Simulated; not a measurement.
# NaCu (P1): convergence with ecutrho ratio

Aim: find how far ecutrho ratio must go before the results for NaCu settle, at PBE. This setting moves, with any that are tied to it; all else stays.

Program: an electronic-structure code. These are calculated values, not measurements. Logs are shortened: lines on timing, memory, paths and dates and some standing lists are left out, and cuts for length are marked.

## Step 1: The cell of the first run

The typed cell holds 2 atoms: a = 3.330 Å, b = 3.330 Å, c = 4.553 Å, α = 90.00°, β = 90.00°, γ = 134.12°.

The cell was built by a generator and needn't be a form met in nature.

The cell isn't the ideal one: atoms moved at random, drawn with an rms of 0.05 Å.

## Step 2: With ecutrho ratio 4

input.yaml

```yaml
crystal:
  lattice:
    - [1.29781017, -3.06640507, 0.0]
    - [1.29781017, 3.06640507, 0.0]
    - [0.0, 0.0, 4.55336359]
  atoms:
    - { symbol: Na, position: [0.494443, 0.505707, 0.511852] }
    - { symbol: Cu, position: [0.493208, 0.489586, 0.00012] }
hamiltonian:
  xc: pbe
  pseudopotentials: { kind: paw }
kpoints:
  mp_grid: { grid: [8, 8, 4] }
scf:
  occupations: { method: methfessel_paxton, width: 0.05 }
output:
  forces: true
  stress: true
  eigenvalues: true
basis:
  ecutrho_ratio: 4
```

Potentials or basis: built-in PAW.

Run with:

```
dft run input.yaml --threads 2 --pin off --max-ram 5632MiB --backend cpu --events-out ev --progress --plain --runs-dir out
```

Output:

```text
Warning: RAYON_NUM_THREADS=2 ignored (pool sized by the plan → 2); use --threads N
Engine: dft, aarch64-unknown-linux-gnu
Pseudopotentials: kind: paw
Pseudopotential: Na, paw, valence charge 9, recommended cutoff 420 eV (normal), Na.paw
Pseudopotential: Cu, paw, valence charge 19, recommended cutoff 420 eV (normal), Cu.paw
Functional definition: PBE
  parameter kappa = 0.804
  parameter beta = 0.06672455060314922
  exchange = pbe_x(kappa = kappa, mu = beta*pi^2/3)
  correlation = pbe_c(beta = beta)
Crystal: 2 atoms, lattice volume = 36.241 Å³
Basis set: ecut = 420 eV, 737 PW (Γ), exchange–correlation on 48×48×64 points (8 copies of the dense FFT grid, shifted against one another)
Bands: 18, of which v1, the nominal top of the filled ones, is band 14 counted from 1 (13 counted from 0)
Symmetry: 1 space group operations
Space group: P1 (ITA 1), of the structure as read, at distance tolerance 3.3e-5 Å
k-points: 132 of 256 (time reversal used)
Non-local potential: Na, projectors of the file, l = 0: 3, l = 1: 2, l = 2: 1
Non-local potential: Cu, projectors of the file, l = 0: 3, l = 1: 2, l = 2: 3, l = 3: 1
PAW form: soft (Blöchl's): semilocal exchange-correlation on the pseudo side does not see the compensation charge
PAW one-centre angular grid: Na, 110 points (default); XC on 64 Gauss nodes
PAW one-centre angular grid: Cu, 590 points (default); XC on 64 Gauss nodes
Initial density: superposition of atomic densities (neutral atoms: chi_scale 0, normalization atom), corrected by the library's trained network
Initial wavefunctions: pseudopotential atomic-orbital guess
Functional: x = pbe(κ = 0.804, μ = 0.2195149727645171), c = pbe(β = 0.06672455060314922)
SCF iter   1: F=—  HF=-8109.764947 eV  |F-HF|=—  |Δ(HF+E_count)|=         —  Δρ=2.95e-3  dr2=4.01e-3  ethr=1.77e-3  ⟨swp⟩=5.4  Hψ=10476  notcnv=0
preconditioner: auto → none  [insulator: Δε(μ)=0.033 eV  Ē_g=15.603 eV  σ=0.050 eV  W_gap=0.52  n_scr=8 (ndim 8)  ℏωp=26.2 eV  f_vac=0.004  D(μ)=1.52/eV (n_scr^D=12)  ε∞_Penn≈3.8]
SCF iter   2: F=—  HF=-8109.763913 eV  |F-HF|=—  |Δ(HF+E_count)|=   1.03e-3  S|Δr|=    0.00e0  Δρ=1.48e-3  dr2=5.93e-4  ethr=1.43e-5  ⟨swp⟩=2.1  Hψ=4579  notcnv=0
SCF iter   3: F=—  HF=-8109.763813 eV  |F-HF|=—  |Δ(HF+E_count)|=   9.93e-5  S|Δr|=    0.00e0  Δρ=7.32e-4  dr2=1.30e-4  ethr=2.12e-6  ⟨swp⟩=2.0  Hψ=3272  notcnv=0
SCF iter   4: F=—  HF=-8109.763781 eV  |F-HF|=—  |Δ(HF+E_count)|=   3.20e-5  S|Δr|=    0.00e0  Δρ=9.82e-5  dr2=1.98e-6  ethr=4.65e-7  ⟨swp⟩=2.0  Hψ=3126  notcnv=0
SCF iter   5: F=—  HF=-8109.763808 eV  |F-HF|=—  |Δ(HF+E_count)|=   2.70e-5  S|Δr|=    0.00e0  Δρ=2.08e-5  dr2=1.87e-7  ethr=7.06e-9  ⟨swp⟩=2.0  Hψ=3654  notcnv=0
SCF iter   6: F=-8109.763808 eV  HF=-8109.763808 eV  |F-HF|=2.86e-9  |Δ(HF+E_count)|=   1.98e-8  S|Δr|=    0.00e0  Δρ=8.72e-6  dr2=1.89e-8  ethr=3.57e-10  ⟨swp⟩=5.5  Hψ=10242  notcnv=0
SCF 1 converged in 6 iterations: F = -8109.763808 eV  dr2 = 1.89e-8
SCF converged after 6 iterations
Stability not checked: this state was not tested for a lower state beside it, because cold or Methfessel-Paxton smearing, or corrected tetrahedra, fill the levels in a way that the test cannot read (fill_not_monotonic; see scf.lower_state_search)
Free energy (F): -8109.763808 eV
Harris-Foulkes:  -8109.763808 eV  (|F-HF|=2.86e-9)
Internal energy: -8109.763441 eV  (E = F + TS)
E sigma→0 (E₀):  -8109.763717 eV
Entropy (-TS):   -0.000368 eV (-0.184 meV/atom)
Fermi energy:    7.837369 eV
--- Per-component energies (eV) ---
  E_band       = -710.329099
  E_kinetic    = 422.608693
  E_local      = -6667.078866  (includes V_loc(G=0)·N_el)
  E_nonlocal   = 512.617172
  E_hartree    = 2844.454971
  E_xc         = -127.292335
  E_vxc        = -163.939425  (∫ρ·V_xc dr)
  E_paw        = -1932.445459  (= ΣΔE_a)
  E_vpaw       = -503.452526  (= ΣTr[D̂ρ^β])
  E_aug_tail   = 0.000262  (compensation charges beyond the density's cutoff)
  E_ewald      = -3162.627879
  E_smearing   = -0.000368  (= −TS)
  E_closure    = -0.000000  (closes the sum)
  Σ components = -8109.763808   (vs F -8109.763808, Δ=0.00e0)
--- Forces (eV/Å), atoms counted from 1 ---
  atom   1  Na     0.03422619     0.09265699    -0.62924139
  atom   2  Cu    -0.03422698    -0.09265811     0.62939814
  max |Σ_I F_I| component: 1.57e-4 eV/Å
--- Stress (GPa, compression-positive) ---
        0.399465       0.008338      -0.053089
        0.008338      -5.169923      -0.137478
       -0.053089      -0.137478      33.026663
  P = ⅓ Tr σ = 9.4187 GPa (94.187 kbar)
--- Band table (eV; the first three rows and the last of 132) ---
  k-point 0: bands = ["-104.4470", "-61.9765", "-61.7923", "-61.7270", "-45.2704", "-17.2625", "-17.1080", "-16.9754", "1.7873", "4.6129", "5.0569", "5.4122", "5.7215", "5.9197", "8.8884", "10.6310", "17.1741", "19.1706"]
  k-point 1: bands = ["-104.4470", "-61.9765", "-61.7923", "-61.7270", "-45.2698", "-17.2732", "-17.1082", "-16.9757", "2.1792", "4.6494", "5.0693", "5.4181", "5.7266", "5.9201", "6.7042", "13.4984", "17.3835", "19.4492"]
  k-point 2: bands = ["-104.4470", "-61.9766", "-61.7923", "-61.7270", "-45.2691", "-17.2838", "-17.1085", "-16.9759", "2.7710", "4.9150", "4.9758", "5.1614", "5.4241", "5.7318", "5.9206", "16.3098", "17.6511", "19.8906"]
  k-point 131: bands = ["-104.4469", "-61.9764", "-61.7926", "-61.7297", "-45.2629", "-17.2683", "-17.2096", "-16.9838", "4.1851", "4.7871", "5.2291", "5.7107", "6.0684", "7.4994", "7.5112", "8.9875", "9.8544", "20.0113"]
```

Run time: 3.1 s. Hardware: 2 threads of Arm Neoverse V2, shared host; peak memory 0.36 GiB.

Results:

```yaml
Free_energy: -8109.7638 eV
Pressure: 9.4 GPa
Largest_force: 0.637 eV/Å
Band_gap_on_the_k_mesh: none (metal or under the smearing width)
```

## Step 3: With ecutrho ratio 5

input.yaml, as its differences from that of step 2:

```diff
@@ -20,2 +20,2 @@
 basis:
-  ecutrho_ratio: 4
+  ecutrho_ratio: 5
```

Potentials or basis: built-in PAW.

Run with:

```
dft run input.yaml --threads 2 --pin off --max-ram 5632MiB --backend cpu --events-out ev --progress --plain --runs-dir out
```

Run time: 3.6 s. Hardware: 2 threads of Arm Neoverse V2, shared host; peak memory 0.37 GiB.

Results:

```
Free energy            : -8109.7638 eV
Pressure               : 9.4 GPa
Largest force          : 0.637 eV/Å
Band gap on the k mesh : none (metal or under the smearing width)
```

## Step 4: With ecutrho ratio 6

input.yaml, as its differences from that of step 3:

```diff
@@ -20,2 +20,2 @@
 basis:
-  ecutrho_ratio: 5
+  ecutrho_ratio: 6
```

Run with:

```
dft run input.yaml --threads 2 --pin off --max-ram 5632MiB --backend cpu --events-out ev --progress --plain --runs-dir out
```

Run time: 3.6 s. Hardware: 2 threads of Arm Neoverse V2, shared host; peak memory 0.38 GiB.

Results:

- Free energy: -8109.7638 eV
- Pressure: 9.4 GPa
- Largest force: 0.637 eV/Å
- Band gap on the k mesh: none (metal or under the smearing width)

## Step 5: With ecutrho ratio 8

input.yaml, as its differences from that of step 4:

```diff
@@ -20,2 +20,2 @@
 basis:
-  ecutrho_ratio: 6
+  ecutrho_ratio: 8
```

Run with:

```
dft run input.yaml --threads 2 --pin off --max-ram 5632MiB --backend cpu --events-out ev --progress --plain --runs-dir out
```

Run time: 3.6 s. Hardware: 2 threads of Arm Neoverse V2, shared host; peak memory 0.4 GiB.

The run converged. Its results:

```
Free energy            : -8109.7638 eV
Pressure               : 9.4 GPa
Largest force          : 0.637 eV/Å
Band gap on the k mesh : none (metal or under the smearing width)
```

## Step 6: With ecutrho ratio 10

input.yaml, as its differences from that of step 5:

```diff
@@ -20,2 +20,2 @@
 basis:
-  ecutrho_ratio: 8
+  ecutrho_ratio: 10
```

Potentials or basis: built-in PAW.

Run with:

```
dft run input.yaml --threads 2 --pin off --max-ram 5632MiB --backend cpu --events-out ev --progress --plain --runs-dir out
```

Run time: 3.7 s. Hardware: 2 threads of Arm Neoverse V2, shared host; peak memory 0.42 GiB.

It converged, with:

```yaml
Free_energy: -8109.7638 eV
Pressure: 9.4 GPa
Largest_force: 0.637 eV/Å
Band_gap_on_the_k_mesh: none (metal or under the smearing width)
```

## Step 7: With ecutrho ratio 12

input.yaml, as its differences from that of step 6:

```diff
@@ -20,2 +20,2 @@
 basis:
-  ecutrho_ratio: 10
+  ecutrho_ratio: 12
```

Run with:

```
dft run input.yaml --threads 2 --pin off --max-ram 5632MiB --backend cpu --events-out ev --progress --plain --runs-dir out
```

It took 3.7 s on 2 threads of Arm Neoverse V2, shared host; peak memory 0.44 GiB.

It converged, with:

- Free energy: -8109.7638 eV
- Pressure: 9.4 GPa
- Largest force: 0.637 eV/Å
- Band gap on the k mesh: none (metal or under the smearing width)

## Step 8: Summary

| ecutrho ratio | energy less the tightest run, at zero smearing (meV/atom) | SCF cycles | CPU time (s) | peak memory (GiB) |
| --- | --- | --- | --- | --- |
| 4 | 0.00 | 6 | 6 | 0.36 |
| 5 | 0.00 | 6 | 7 | 0.37 |
| 6 | 0.00 | 6 | 7 | 0.38 |
| 8 | 0.00 | 6 | 7 | 0.4 |
| 10 | 0.00 | 6 | 7.2 | 0.42 |
| 12 | 0.00 | 6 | 7.2 | 0.44 |

Against the tightest run, the energy stays within 1 meV/atom from 4 on. The tightest run that finished is the yardstick and may itself not be fully converged.
